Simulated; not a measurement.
All numbers below come from an electronic-structure code, DFT PBE, scalar-relativistic, plane waves, PAW. Settings: cutoff 420 eV, Γ-centred meshes spaced at most about 0.3 Å⁻¹, and about 0.25 Å⁻¹ or finer for metals (2π included), Gaussian smearing. No spin polarisation.

These are static total energies at zero pressure.

Two forms of Ge2Sb2O were relaxed alike.

A.

```
CELL_PARAMETERS angstrom
3.02968 0.00000 0.00000
0.00000 3.02968 0.00000
0.00000 0.00000 11.62077
ATOMIC_POSITIONS crystal
Ge 0.50000 0.50000 0.50000
Ge 0.50000 0.50000 0.00000
Sb 0.50000 0.50000 0.75222
Sb 0.50000 0.50000 0.24778
O 0.00000 0.00000 0.00000
```

B.

```
CELL_PARAMETERS angstrom
6.06281 0.00000 0.00000
0.00000 6.06281 0.00000
0.00000 0.00000 5.76364
ATOMIC_POSITIONS crystal
Ge 0.19100 0.69100 0.50000
Ge 0.30900 0.19100 0.50000
Ge 0.80900 0.30900 0.50000
Ge 0.69100 0.80900 0.50000
Sb 0.25176 0.24824 0.00000
Sb 0.75176 0.25176 0.00000
Sb 0.74824 0.75176 0.00000
Sb 0.24824 0.74824 0.00000
O 0.00000 0.00000 0.50000
O 0.50000 0.50000 0.50000
```

**Question.** Which is lower in energy, and by how much?

**Answer.** A is lower, by 69 meV/atom. A has space group P4/mmm (No. 123), 21.3 Å³/atom and no gap on its mesh; B has space group P4/mbm (No. 127), 21.2 Å³/atom and no gap. Counting Ge or Sb atoms around O (for each partner element, those within 1.25 times its shortest distance or 1.15 times the sum of covalent radii, where it is the nearest in units of that sum or under 1.3; the shortest distance is added where it is long for a bond), A has O 4 and B has O 4 from 2.2 Å. A and B both hold Sb–Sb nets. In A, Ge on its first site is surrounded by 2 Sb at 2.93 Å and 4 Ge at 3.03 Å; around Sb lie 2 Ge at 2.88–2.93 Å and 4 Sb at 3.03 Å; O is surrounded by 4 Ge at 2.14 Å; 1 more site not described. In B, Ge has 2 O at 2.20 Å and 2 Sb at 2.92 Å; around Sb lie 2 Ge at 2.92 Å and 4 Sb at 3.03 Å; O is surrounded by 4 Ge at 2.20 Å. Both come from invented guesses.

These runs have no spin–orbit coupling, which can matter for Sb. Cells relaxed within their symmetry can be saddle points.
